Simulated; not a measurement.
# CrB (Fm-3m): further runs

Aim: see how the results for CrB move with the level of theory and the settings. Levels: HSE06, HSE03, HSEsol. Tasks: band structure.

Program: an electronic-structure code. These are calculated values, not measurements. Logs are shortened: lines on timing, memory, paths and dates and some standing lists are left out, and cuts for length are marked.

### 1 The crystal as given

Symmetry: Fm-3m, No. 225, cubic system. Conventional cell: a = 4.159 Å, b = 4.159 Å, c = 4.159 Å, α = 90.00°, β = 90.00°, γ = 90.00°. Around Cr (site symmetry m-3m) lie 6 B at 2.08 Å. B (site symmetry m-3m) has 6 Cr at 2.08 Å as nearest neighbours.

The cell was built by a generator and needn't be a form met in nature.

### 2 Band structure, HSE06, collinear spin, ferromagnetic start

Input file input:

```
crystal:
  lattice:
    - [0.0, 2.07968, 2.07968]
    - [2.07968, 0.0, 2.07968]
    - [2.07968, 2.07968, 0.0]
  atoms:
    - { symbol: Cr, position: [0.5, 0.5, 0.5], spin: 3.0 }
    - { symbol: B, position: [0.0, 0.0, 0.0] }
hamiltonian:
  xc: hse06
  pseudopotentials: { kind: paw }
magnetization:
  spin_polarized: true
kpoints:
  mp_grid: { grid: [6, 6, 6] }
  band_path:
    path:
      - [[0.0, 0.0, 0.0], [0.5, 0.0, 0.5], [0.5, 0.25, 0.75], [0.375, 0.375, 0.75], [0.0, 0.0, 0.0], [0.5, 0.5, 0.5], [0.625, 0.25, 0.625], [0.5, 0.25, 0.75], [0.5, 0.5, 0.5], [0.375, 0.375, 0.75]]
      - [[0.625, 0.25, 0.625], [0.5, 0.0, 0.5]]
    npoints: 4
scf:
  occupations: { method: fermi_dirac, width: 0.05 }
  n_extra_bands: 6
output:
  forces: true
  stress: true
  eigenvalues: true
  fatbands: false
  write_density: true
  write_potential: true
  elf: true
  volumetric_format: npy
```

Potentials or basis: built-in PAW.

Standard output:

```text
Warning: output.stress: scf.convergence.dr2_threshold = 1e-7 eV (the SCF's general default) is looser than the 2e-10 eV advised for a printed stress (1e-10 eV for each atom of the cell: 2). What an SCF threshold leaves in a stress goes as its square root, and in the free energy as the threshold itself, and one threshold admits the most on a small cell: of the crystals measured, under no hybrid functional and no lock of the moments, on runs that ended without the residual-converged pass, on stresses that held no estimate of that error, the worst erred by over 100 MPa in a component at 1e-7 eV an atom and by under 5 at 1e-10. Set scf.convergence.dr2_threshold to 2e-10 eV or tighter. The threshold is an SCF's pass mark: one that does not reach it within its budget of iterations ends unconverged, or closes short of it on a stop that the run arms, and scf.convergence.dr2_threshold's page says what that costs each kind of run
Warning: output.stress: scf.exx.energy_threshold = 1e-6 eV is looser than the 2e-8 eV advised for a stress under a hybrid functional (1e-8 eV for each atom of the cell: 2). Every SCF of the exchange loop can meet its threshold on dr2 while the loop round them stops early: no threshold on dr2 bounds what that leaves in the stress. Set scf.exx.energy_threshold to 2e-8 eV or tighter. The threshold is the loop's pass mark: a loop that does not reach it within its budget of cycles ends unconverged, and scf.exx.energy_threshold's page has the law
scf.n_extra_bands = 6 over 9 filled bands (N_el = 17.0): the run solves 15 bands
GPUs: using 1 of 1 available (devices: 1).
Engine: dft, x86_64-unknown-linux-gnu
Pseudopotentials: kind: paw
Pseudopotential: Cr, paw, valence charge 14, recommended cutoff 420 eV (normal), Cr.paw
Pseudopotential: B, paw, valence charge 3, recommended cutoff 420 eV (normal), B.paw
Functional definition: HSE06
  parameter a = 0.25
  parameter omega = 0.11/bohr
  exchange = pbe_x - a*pbe_x_sr(omega) + a*exact_x_sr(omega)
  correlation = pbe_c
device memory: the entry about to start is reckoned to put 0.6 GiB on a device that reports 55.6 GiB free (of which the cap on the GPU budget leaves the run 18.0 GiB)
GPU FFT provider: cuFFT
GPU libraries: cuBLAS 13.8.2, cuFFT 12.4.0, cuSOLVER 12.3.4
Crystal: 2 atoms, lattice volume = 17.990 Å³
Basis set: ecut = 420 eV, 339 PW (Γ), exchange–correlation on 40×40×40 points (8 copies of the dense FFT grid, shifted against one another)
Bands: 15, of which v1, the nominal top of the filled ones, is band 9 counted from 1 (8 counted from 0)
Symmetry: 48 space group operations
Space group: Fm-3m (ITA 225), of the structure as read, at distance tolerance 2.6e-5 Å
Magnetic group: BNS 225.116 (UNI 1618), of the structure as read, at distance tolerance 2.6e-5 Å
k-points: 16 of 216
Non-local potential: Cr, projectors of the file, l = 0: 3, l = 1: 2, l = 2: 3, l = 3: 1
Non-local potential: B, projectors of the file, l = 0: 2, l = 1: 2, l = 2: 1
PAW form: soft (Blöchl's): semilocal exchange-correlation on the pseudo side does not see the compensation charge
PAW frozen core: Cr, regenerated for the run's functional, and the local potential with it (the file was generated under x = pbe(κ = 0.804, μ = 0.2195149727645171), c = pbe(β = 0.06672455060314922))
PAW frozen core: B, regenerated for the run's functional, and the local potential with it (the file was generated under x = pbe(κ = 0.804, μ = 0.2195149727645171), c = pbe(β = 0.06672455060314922))
PAW one-centre angular grid: Cr, 590 points (default); XC on 64 Gauss nodes
PAW one-centre angular grid: B, 110 points (default); XC on 64 Gauss nodes
Initial density: superposition of atomic densities (chi_scale 0.1, normalization cell)
Starting moments: Σ|m| = 3 μB on 1 of 2 sites
Initial wavefunctions: pseudopotential atomic-orbital guess
[... 111 lines left out ...]
SCF iter   3: F=—  HF=-3531.877221 eV  |F-HF|=—  |Δ(HF+E_count)|=   1.44e-7  Δρ=3.17e-5 (↑3.17e-5 ↓6.88e-6)  dr2=2.61e-7  dr2_m=2.59e-8  M=1.166 μB ∫|m|=1.650 μB  β_m=0.49  ethr=5.24e-12  ⟨swp⟩=4.4  Hψ=1430  notcnv=0  recentre
SCF iter   4: F=-3531.877221 eV  HF=-3531.877221 eV  |F-HF|=3.55e-9  |Δ(HF+E_count)|=   5.19e-8  Δρ=5.46e-6 (↑5.46e-6 ↓5.31e-6)  dr2=6.28e-10  dr2_m=4.70e-9  M=1.166 μB ∫|m|=1.650 μB  ethr=5.24e-12  ⟨swp⟩=4.2  Hψ=1422  notcnv=0
SCF 4 converged in 4 iterations: F = -3531.877221 eV  dr2 = 6.28e-10
  Residual-converged pass: ⟨swp⟩=1.6  Hψ=511  notcnv=0  max |occ|·‖R‖ = 2.3e-6 eV (tolerance 2.4e-6 eV)  dr2=6.28e-10  dr2_m=4.70e-9  dr2_onsite=3.86e-9  max |Δocc| = 7.9e-14
hybrid outer 3: dexx = +2.236e-7 eV, tail = 3.73e-8 eV, Δε = 1.75e-3 eV (about 4.37e-4 eV left of the loop's levels), ΔF = 3.31e-29 eV/Å (tail 1.43e-29)
device memory: the entry about to start is reckoned to put 0.3 GiB on a device that reports 56.1 GiB free (of which the cap on the GPU budget leaves the run 18.0 GiB)
NSCF: frozen V_eff on 42 k-points, pencils in batches of 32, up to order 68
this state was not tested for a lower state beside it, because the functional holds exact exchange (a hybrid, or Hartree-Fock), whose exchange loop this test does not read (fock_operator); the stability check (scf.self_checks: high) cannot read this state: a pseudopotential is PAW: the check reads norm-conserving sets alone
hybrid SCF converged: 3 outer / 51 inner (+19 warm-up), last move |dexx| = 2.24e-7 eV, tail = 3.73e-8 eV
Magnetization: 1.1658 μB (9.0829 up, 7.9171 down)
Absolute magnetization: 1.6502 μB (∫|ρ↑−ρ↓|, with the PAW one-centre terms)
Spin contamination: 0.0760 ħ² per cell (⟨S²⟩ above its minimum at these occupations)
Per-site moments (μB) at R_I (Å): [(1.2616815306936122, 0.8578680000000002), (-0.19235101204474944, 0.8578680000000002)]
Free energy (F): -3531.877221 eV
Frozen-core exchange: fock
Harris-Foulkes:  -3531.877221 eV  (|F-HF|=3.55e-9)
Internal energy: -3531.864895 eV  (E = F + TS)
E sigma→0 (E₀):  -3531.871058 eV
Entropy (-TS):   -0.012326 eV (-6.163 meV/atom)
Fermi energy:    16.338179 eV
--- Per-component energies (eV) ---
  E_band       = -197.229512
  E_kinetic    = 393.884973
  E_local      = -1386.812455  (includes V_loc(G=0)·N_el)
  E_nonlocal   = 90.563753
  E_hartree    = 602.328367
  E_xc         = -138.927993
  E_vxc        = -173.398671  (∫ρ·V_xc dr)
  E_exx        = -59.770173  (= α·E_x^exact, valence–valence)
  E_paw        = -1247.522536  (= ΣΔE_a)
  E_vpaw       = -206.584050  (= ΣTr[D̂ρ^β])
  E_aug_tail   = 0.000406  (compensation charges beyond the density's cutoff)
  E_ewald      = -1785.405456
  E_core_change = -0.203784  (= ΣΔE_core)
  E_smearing   = -0.012326  (= −TS)
  E_closure    = -0.000000  (closes the sum)
  Σ components = -3531.877221   (vs F -3531.877221, Δ=4.55e-13)
--- Forces (eV/Å), atoms counted from 1 ---
  atom   1  Cr    -0.00000000     0.00000000     0.00000000
  atom   2  B     -0.00000000     0.00000000     0.00000000
  max |Σ_I F_I| component: 1.08e-29 eV/Å
--- Stress (GPa, compression-positive) ---
        0.089645       0.000000      -0.000000
       -0.000000       0.089645      -0.000000
        0.000000       0.000000       0.089645
  P = ⅓ Tr σ = 0.0896 GPa (0.896 kbar)
--- Band table (eV; the first three rows and the last of 32) ---
  k-point 0 ↑: bands = ["-61.4043", "-31.0700", "-31.0700", "-31.0700", "3.1323", "13.8919", "13.8919", "13.8919", "14.8278", "14.8278", "21.7092", "21.7092", "21.7092", "31.9665", "35.7438"]
  k-point 1 ↑: bands = ["-61.3948", "-31.1439", "-31.0802", "-31.0802", "3.9164", "13.1644", "13.6226", "13.6226", "14.6250", "14.6250", "20.9581", "23.0537", "23.0537", "30.9930", "35.8364"]
  k-point 2 ↑: bands = ["-61.3755", "-31.2916", "-31.1011", "-31.1011", "6.0251", "11.3416", "12.3854", "12.3854", "15.6095", "15.6095", "19.5834", "25.3037", "25.3037", "28.7391", "33.2304"]
  k-point 15 ↓: bands = ["-59.4756", "-29.2987", "-29.2049", "-29.1548", "8.0284", "11.7108", "12.7647", "13.8882", "19.2049", "20.1604", "20.2384", "20.7424", "22.4798", "32.0838", "32.5304"]
```

rho_z.tsv:

```text
# z_ang	rho[e/angstrom^3]	rho_spin[e/angstrom^3]
# format = dft-planar-average/11
# lattice	0.000000000	2.079680000	2.079680000
# lattice	2.079680000	0.000000000	2.079680000
# lattice	2.079680000	2.079680000	0.000000000
# sites	2
# site	24	2.079680000	2.079680000	2.079680000
# site	5	0.000000000	0.000000000	0.000000000
0.000000	4.112311e-1	-2.173584e-2
0.147056	4.154040e-1	-2.026111e-2
0.294111	4.278015e-1	-1.546245e-2
0.441167	4.518927e-1	-5.857182e-3
0.588222	5.109387e-1	1.056148e-2
0.735278	6.481526e-1	3.463404e-2
[... 12 lines left out ...]
2.647000	4.278015e-1	-1.546245e-2
2.794056	4.154040e-1	-2.026111e-2
```

Run time: 62 s. Hardware: 1 × NVIDIA H100 80GB HBM3 with 2 threads of AMD EPYC 7R13 (Zen 3), shared host; peak memory 1.7 GiB.

What came out:

- Free energy: -3531.8772 eV
- Pressure: 0.1 GPa
- Band gap on the k mesh: none (metal or under the smearing width)
- Net moment: 1.17 μB per cell
- Absolute moment: 1.65 μB per cell
- Site moments: Cr +1.26; B -0.19 μB

Levels at the corners of the path, in eV from the Fermi level:
Spin up:
| point | band 5 | band 6 | band 7 | band 8 | band 9 | band 10 | band 11 | band 12 |
| --- | --- | --- | --- | --- | --- | --- | --- | --- |
| Γ | -13.21 | -2.45 | -2.45 | -2.45 | -1.51 | -1.51 | 5.37 | 5.37 |
| X | -9.00 | -4.61 | -4.40 | -0.44 | 0.63 | 0.63 | 1.63 | 1.63 |
| W | -8.07 | -4.83 | -4.83 | -3.76 | 0.60 | 1.76 | 1.76 | 3.94 |
| K | -8.24 | -5.24 | -4.80 | -2.84 | 0.20 | 0.78 | 1.84 | 4.85 |
| Γ | -13.21 | -2.45 | -2.45 | -2.45 | -1.51 | -1.51 | 5.37 | 5.37 |
| L | -7.86 | -7.22 | -4.47 | -4.47 | -0.10 | -0.10 | 2.56 | 10.11 |
| U | -8.24 | -5.24 | -4.80 | -2.84 | 0.20 | 0.78 | 1.84 | 4.85 |
| W | -8.07 | -4.83 | -4.83 | -3.76 | 0.60 | 1.76 | 1.76 | 3.94 |
| L | -7.86 | -7.22 | -4.47 | -4.47 | -0.10 | -0.10 | 2.56 | 10.11 |
| K | -8.24 | -5.24 | -4.80 | -2.84 | 0.20 | 0.78 | 1.84 | 4.85 |
| U | -8.24 | -5.24 | -4.80 | -2.84 | 0.20 | 0.78 | 1.84 | 4.85 |
| X | -9.00 | -4.61 | -4.40 | -0.44 | 0.63 | 0.63 | 1.63 | 1.63 |
Spin down:
| point | band 4 | band 5 | band 6 | band 7 | band 8 | band 9 | band 10 | band 11 | band 12 | band 13 |
| --- | --- | --- | --- | --- | --- | --- | --- | --- | --- | --- |
| Γ | -45.38 | -13.43 | 0.42 | 0.42 | 0.62 | 0.62 | 0.62 | 4.72 | 4.72 | 4.72 |
| X | -45.50 | -8.94 | -4.89 | -2.29 | 1.17 | 1.17 | 1.51 | 3.82 | 3.82 | 6.44 |
| W | -45.49 | -8.02 | -4.22 | -4.22 | -3.19 | 3.64 | 3.64 | 3.82 | 4.90 | 5.96 |
| K | -45.47 | -8.20 | -4.60 | -4.41 | -2.02 | 2.18 | 3.42 | 4.43 | 5.99 | 6.04 |
| Γ | -45.38 | -13.43 | 0.42 | 0.42 | 0.62 | 0.62 | 0.62 | 4.72 | 4.72 | 4.72 |
| L | -45.41 | -7.63 | -7.46 | -3.51 | -3.51 | 3.10 | 3.10 | 4.83 | 10.62 | 10.62 |
| U | -45.47 | -8.20 | -4.60 | -4.41 | -2.02 | 2.18 | 3.42 | 4.43 | 5.99 | 6.04 |
| W | -45.49 | -8.02 | -4.22 | -4.22 | -3.19 | 3.64 | 3.64 | 3.82 | 4.90 | 5.96 |
| L | -45.41 | -7.63 | -7.46 | -3.51 | -3.51 | 3.10 | 3.10 | 4.83 | 10.62 | 10.62 |
| K | -45.47 | -8.20 | -4.60 | -4.41 | -2.02 | 2.18 | 3.42 | 4.43 | 5.99 | 6.04 |
| U | -45.47 | -8.20 | -4.60 | -4.41 | -2.02 | 2.18 | 3.42 | 4.43 | 5.99 | 6.04 |
| X | -45.50 | -8.94 | -4.89 | -2.29 | 1.17 | 1.17 | 1.51 | 3.82 | 3.82 | 6.44 |

Caveat: the k mesh is coarse (spacing up to 0.44 Å⁻¹), so the values aren't converged, least of all with exact exchange; the magnetic or orbital state may not be the lowest; a cell with one magnetic atom can't hold antiferromagnetic order, which such compounds often take; the PAW data sets come from PBE, with cores solved anew for the run's functional, which leaves a small shift of forces and pressure; the thresholds are loose for stress.

### 3 Band structure, HSE03, collinear spin, ferromagnetic start

input: that of step 2 with these lines changed.

```diff
@@ -9,3 +9,3 @@
 hamiltonian:
-  xc: hse06
+  xc: { exchange: pbe, correlation: pbe, exx: { coeff: 0.25, omega: 0.3 } }
   pseudopotentials: { kind: paw }
@@ -28,5 +28 @@
   fatbands: false
-  write_density: true
-  write_potential: true
-  elf: true
-  volumetric_format: npy
```

Potentials or basis: built-in PAW.

Standard output:

```text
Warning: output.stress: scf.convergence.dr2_threshold = 1e-7 eV (the SCF's general default) is looser than the 2e-10 eV advised for a printed stress (1e-10 eV for each atom of the cell: 2). What an SCF threshold leaves in a stress goes as its square root, and in the free energy as the threshold itself, and one threshold admits the most on a small cell: of the crystals measured, under no hybrid functional and no lock of the moments, on runs that ended without the residual-converged pass, on stresses that held no estimate of that error, the worst erred by over 100 MPa in a component at 1e-7 eV an atom and by under 5 at 1e-10. Set scf.convergence.dr2_threshold to 2e-10 eV or tighter. The threshold is an SCF's pass mark: one that does not reach it within its budget of iterations ends unconverged, or closes short of it on a stop that the run arms, and scf.convergence.dr2_threshold's page says what that costs each kind of run
Warning: output.stress: scf.exx.energy_threshold = 1e-6 eV is looser than the 2e-8 eV advised for a stress under a hybrid functional (1e-8 eV for each atom of the cell: 2). Every SCF of the exchange loop can meet its threshold on dr2 while the loop round them stops early: no threshold on dr2 bounds what that leaves in the stress. Set scf.exx.energy_threshold to 2e-8 eV or tighter. The threshold is the loop's pass mark: a loop that does not reach it within its budget of cycles ends unconverged, and scf.exx.energy_threshold's page has the law
scf.n_extra_bands = 6 over 9 filled bands (N_el = 17.0): the run solves 15 bands
GPUs: using 1 of 1 available (devices: 1).
[... 256 lines left out ...]
  max |Σ_I F_I| component: 1.11e-28 eV/Å
--- Stress (GPa, compression-positive) ---
        0.615818      -0.000000       0.000000
        0.000000       0.615818      -0.000000
        0.000000       0.000000       0.615818
  P = ⅓ Tr σ = 0.6158 GPa (6.158 kbar)
--- Band table (eV; the first three rows and the last of 32) ---
  k-point 0 ↑: bands = ["-61.2037", "-30.8708", "-30.8708", "-30.8708", "3.3388", "14.0583", "14.0583", "14.0583", "14.9740", "14.9740", "21.5886", "21.5886", "21.5886", "31.8476", "35.5839"]
  k-point 1 ↑: bands = ["-61.1941", "-30.9454", "-30.8812", "-30.8812", "4.1198", "13.3275", "13.7846", "13.7846", "14.7719", "14.7719", "20.8376", "22.9209", "22.9209", "30.8630", "35.6824"]
  k-point 2 ↑: bands = ["-61.1749", "-31.0941", "-30.9023", "-30.9023", "6.2177", "11.5010", "12.5567", "12.5567", "15.7092", "15.7092", "19.4544", "25.1486", "25.1486", "28.6083", "33.0827"]
  k-point 15 ↓: bands = ["-59.2887", "-29.1170", "-29.0236", "-28.9742", "8.2220", "11.8735", "12.8975", "14.0000", "19.0937", "19.9942", "20.0781", "20.6182", "22.3332", "31.9327", "32.3746"]
```

bands.tsv:

```text
# k_distance	band_0_up	band_1_up	band_2_up	band_3_up	band_4_up	band_5_up	band_6_up	band_7_up	band_8_up	band_9_up	band_10_up	band_11_up	band_12_up	band_13_up	band_14_up	band_0_dn	band_1_dn	band_2_dn	band_3_dn	band_4_dn	band_5_dn	band_6_dn	band_7_dn	band_8_dn	band_9_dn	band_10_dn	band_11_dn	band_12_dn	band_13_dn	band_14_dn
[... 60 lines left out ...]
9.563406	-77.503100	-47.499459	-47.346459	-47.339907	-8.769616	-4.510543	-4.299252	-0.758379	0.516811	0.624736	1.428917	2.020952	5.030678	13.372649	14.192436	-75.640050	-45.511212	-45.333269	-45.325897	-8.703604	-4.716371	-2.390336	0.309734	1.182592	2.358945	3.615479	3.681158	6.255046	13.756846	15.328043
9.696926	-77.503079	-47.502525	-47.341727	-47.341727	-8.823454	-4.490426	-4.265770	-0.370614	0.540917	0.540917	1.545834	1.545834	5.052497	13.195716	14.135601	-75.640030	-45.514757	-45.327893	-45.327893	-8.757157	-4.731738	-2.237180	1.134750	1.134750	1.448504	3.640105	3.640105	6.278233	13.576484	15.326549
```

It took 1.7 min on 1 × NVIDIA H100 80GB HBM3 with 2 threads of AMD EPYC 7R13 (Zen 3), shared host; peak memory 1.7 GiB.

Results:

```yaml
Free_energy: -3531.9128 eV
Pressure: 0.6 GPa
Band_gap_on_the_k_mesh: none (metal or under the smearing width)
Net_moment: 1.16 μB per cell
Absolute_moment: 1.63 μB per cell
Site_moments: Cr +1.25; B -0.19 μB
```

Levels at the corners of the path, in eV from the Fermi level:
Spin up:
```csv
point,band 6,band 7,band 8,band 9,band 10,band 11
Γ,-2.29,-2.29,-2.29,-1.38,-1.38,5.24
X,-4.49,-4.27,-0.37,0.54,0.54,1.55
W,-4.69,-4.69,-3.63,0.53,1.65,1.65
K,-5.10,-4.67,-2.72,0.16,0.69,1.71
Γ,-2.29,-2.29,-2.29,-1.38,-1.38,5.24
L,-7.08,-4.31,-4.31,-0.06,-0.06,2.41
U,-5.10,-4.67,-2.72,0.16,0.69,1.71
W,-4.69,-4.69,-3.63,0.53,1.65,1.65
L,-7.08,-4.31,-4.31,-0.06,-0.06,2.41
K,-5.10,-4.67,-2.72,0.16,0.69,1.71
U,-5.10,-4.67,-2.72,0.16,0.69,1.71
X,-4.49,-4.27,-0.37,0.54,0.54,1.55
```
Spin down:
| point | band 4 | band 5 | band 6 | band 7 | band 8 | band 9 | band 10 | band 11 | band 12 | band 13 |
| --- | --- | --- | --- | --- | --- | --- | --- | --- | --- | --- |
| Γ | -45.21 | -13.23 | 0.40 | 0.40 | 0.53 | 0.53 | 0.53 | 4.62 | 4.62 | 4.62 |
| X | -45.33 | -8.76 | -4.73 | -2.24 | 1.13 | 1.13 | 1.45 | 3.64 | 3.64 | 6.28 |
| W | -45.33 | -7.85 | -4.08 | -4.08 | -3.07 | 3.48 | 3.48 | 3.64 | 4.76 | 5.80 |
| K | -45.30 | -8.02 | -4.45 | -4.28 | -1.93 | 2.06 | 3.25 | 4.25 | 5.83 | 5.88 |
| Γ | -45.21 | -13.23 | 0.40 | 0.40 | 0.53 | 0.53 | 0.53 | 4.62 | 4.62 | 4.62 |
| L | -45.25 | -7.46 | -7.28 | -3.36 | -3.36 | 2.92 | 2.92 | 4.65 | 10.43 | 10.43 |
| U | -45.30 | -8.02 | -4.45 | -4.28 | -1.93 | 2.06 | 3.25 | 4.25 | 5.83 | 5.88 |
| W | -45.33 | -7.85 | -4.08 | -4.08 | -3.07 | 3.48 | 3.48 | 3.64 | 4.76 | 5.80 |
| L | -45.25 | -7.46 | -7.28 | -3.36 | -3.36 | 2.92 | 2.92 | 4.65 | 10.43 | 10.43 |
| K | -45.30 | -8.02 | -4.45 | -4.28 | -1.93 | 2.06 | 3.25 | 4.25 | 5.83 | 5.88 |
| U | -45.30 | -8.02 | -4.45 | -4.28 | -1.93 | 2.06 | 3.25 | 4.25 | 5.83 | 5.88 |
| X | -45.33 | -8.76 | -4.73 | -2.24 | 1.13 | 1.13 | 1.45 | 3.64 | 3.64 | 6.28 |

Caveat: the k mesh is coarse (spacing up to 0.44 Å⁻¹), so the values aren't converged, least of all with exact exchange; the magnetic or orbital state may not be the lowest; a cell with one magnetic atom can't hold antiferromagnetic order, which such compounds often take; the PAW data sets come from PBE, with cores solved anew for the run's functional, which leaves a small shift of forces and pressure; the thresholds are loose for stress.

(Continued in part 2 of 2.)
